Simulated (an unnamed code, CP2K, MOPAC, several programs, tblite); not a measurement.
Energy against volume for an ordered 6-atom cell of Ge₂Te₃Pb on the rocksalt lattice (I4/mmm), at fixed shape and fractional coordinates, computed by several methods (PBE and r2SCAN, where shown, with plane waves in the unnamed code); the cell shown is that of r2SCAN. With free coordinates or axes held, a curve is too stiff, and on another method's shape its minimum isn't the method's own volume. Space group I4/mmm (No. 139), tetragonal; a = 4.386 Å, c = 18.548 Å in the conventional setting, 29.73 Å³ an atom. Ge has 6 Te at 2.89–3.15 Å; Te has 5 Ge at 2.89–3.10 Å and 1 Pb at 3.23 Å; Te has 4 Pb at 3.10 Å and 2 Ge at 3.15 Å; Pb has 6 Te at 3.10–3.23 Å. Note: simulated data, non-magnetic, for a generated structure that need not be the stable one. Energies count from each curve's lowest point; fits are third-order Birch-Murnaghan.

```
Ge Te Pb
1.0
    -2.19280    2.19280    9.27400
     2.19280   -2.19280    9.27400
     2.19280    2.19280   -9.27400
Ge Te Pb
2 3 1
Direct
  0.83019 0.83019 0.00000
  0.16981 0.16981 0.00000
  0.67426 0.67426 0.00000
  0.00000 0.00000 0.00000
  0.32574 0.32574 0.00000
  0.50000 0.50000 0.00000
```

**Question.** PBE/SZV (CP2K), on the shape of the cell shown, gives
```
V (Å³/atom)  E (meV/atom)
     26.161        258.41
     27.945        115.39
     29.729         34.52
     31.512          0.00
     33.296          0.16
```
What equilibrium volume and bulk modulus follow?

**Answer.** V₀ = 32.37 Å³ an atom and B₀ = 49 GPa.

PM7 (MOPAC), on the shape of the cell shown, as a cluster of 48 atoms at the zone centre:
```
V (Å³/atom)  E (meV/atom)
     26.161        109.90
     27.945          0.00
     29.729         44.17
     31.512        180.50
     33.296        369.85
```
V₀ = 28.19 Å³ an atom and B₀ = 200 GPa.

light PBE (260 eV, its own mesh), on the shape of the cell shown:
```
V (Å³/atom)  E (meV/atom)
     27.350         38.91
     28.540         15.69
     29.729          4.75
     30.918          0.00
     32.107          6.04
     33.296         32.68
```
The points scatter about a smooth fit, as a low cutoff and a light mesh can make them, so no fit is quoted.

PBE/DZVP (CP2K), on the shape of the cell shown:

| V (Å³/atom) | E (meV/atom) |
| --- | --- |
| 26.161 | 110.54 |
| 27.945 | 32.48 |
| 29.729 | 0.00 |
| 31.512 | 0.64 |
| 33.296 | 25.44 |

V₀ = 30.56 Å³ an atom and B₀ = 44 GPa.

GFN1-xTB (tblite), on the shape of the cell shown, as a cluster of 48 atoms at the zone centre:

| V (Å³/atom) | E (meV/atom) |
| --- | --- |
| 26.161 | 0.00 |
| 27.945 | 29.78 |
| 29.729 | 96.26 |
| 31.512 | 202.93 |
| 33.296 | 326.31 |

The lowest point is an end point, so the minimum isn't bracketed.

Wall time of the runs: PBE single point in the unnamed code (6 runs, 6 atoms), 2.2 to 3.1 s each on 2 threads. They ran on Arm Neoverse V1. The times give a sense of scale. The hosts were shared with other jobs. The unnamed code was a development build.
